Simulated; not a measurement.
The calculation used an electronic-structure code, DFT PBE, scalar-relativistic, plane waves, PAW. Several structures of Hf2Ge3 were relaxed, and the powder pattern of one of them was computed from 10° to 70° in 2θ (λ = 1.5406 Å; lines under 1 % are left out).

Cu Kα1 powder pattern (kinematic, no thermal factors).
| 2θ (°) | relative intensity |
| --- | --- |
| 17.39 | 100 |
| 20.87 | 5 |
| 27.29 | 11 |
| 30.35 | 32 |
| 37.12 | 90 |
| 41.27 | 59 |
| 42.47 | 19 |
| 46.21 | 17 |
| 47.14 | 16 |
| 52.08 | 4 |
| 53.09 | 14 |
| 53.93 | 7 |
| 58.45 | 25 |
| 63.15 | 18 |
| 65.30 | 12 |
| 66.05 | 6 |
| 67.29 | 2 |

Question: Which structure gives it?
A.

```
Hf Ge
1.0
     4.70213    0.00000    0.00000
    -2.35106    4.07216    0.00000
     0.00000    0.00000    5.56728
Hf Ge
2 3
Direct
  0.33333 0.66667 0.12414
  0.66667 0.33333 0.87586
  0.00000 0.00000 0.00000
  0.33333 0.66667 0.61789
  0.66667 0.33333 0.38211
```

B.

```
Hf Ge
1.0
     5.88467    0.00000    0.00000
    -2.94234    5.09628    0.00000
     0.00000    0.00000    4.25386
Hf Ge
2 3
Direct
  0.33333 0.66667 0.50000
  0.66667 0.33333 0.50000
  0.50000 0.50000 0.00000
  0.50000 0.00000 0.00000
  0.00000 0.50000 0.00000
```

C.

```
Hf Ge
1.0
     6.28261    0.00000    0.00000
     0.00000    6.28261    0.00000
     0.00000    0.00000    6.28261
Hf Ge
4 6
Direct
  0.25000 0.25000 0.25000
  0.25000 0.75000 0.75000
  0.75000 0.75000 0.25000
  0.75000 0.25000 0.75000
  0.00000 0.50000 0.50000
  0.00000 0.50000 0.00000
  0.50000 0.00000 0.50000
  0.00000 0.00000 0.50000
  0.50000 0.00000 0.00000
  0.50000 0.50000 0.00000
```

Answer: B. Its strongest line, at 2θ = 17.39°, has d = λ/(2 sin θ) = 5.096 Å and is the (1 0 0) reflection of the conventional P6/mmm cell with a = 5.885 Å, c = 4.254 Å. The others have their strongest lines at 39.2° (A); 40.6° (C).

The cells needn't be stable.
